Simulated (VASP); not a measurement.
Runs of VASP 6.6.1 on Al32HO48F. The cell holds a slab with vacuum, 82 atoms: a = 9.518 Å, b = 9.518 Å, c = 23.672 Å, α = 90.00°, β = 90.00°, γ = 120.00°. The cell was built by a generator and needn't be a form met in nature.

```csv
level,gap on the mesh (eV),largest force (eV/Å)
RPBE+D3(BJ),0.48,7.22
r2SCAN+rVV10,(a),7.20
optB86b-vdW,0.46,6.37
RPBE,0.48,6.25
rev-vdW-DF2,0.46,(b)
```

Alike in all rows: task single point; potentials or basis VASP PAW PBE potentials, release 64 (Al, O, F, H); no spin polarisation; cell as given; k mesh 1 × 1 × 1; cutoff (eV) 400; smearing gaussian 0.05 eV.

Fill in the values left out.

(a) 0.79; (b) 6.36.

Caveats: the PAW data sets were made with another functional, which shifts forces and pressure a little.

A k mesh can miss the band edges.

Runs at the PBE level aren't shown here.

Run times: 5 timed runs behind this (inputs of 82 atoms) needed 2.8 to 21 min of wall time each (median 4.6 min), on one NVIDIA H100 GPU, with one MPI rank of AMD EPYC 7R13 (Zen 3). The hosts and some GPUs were shared with other jobs.
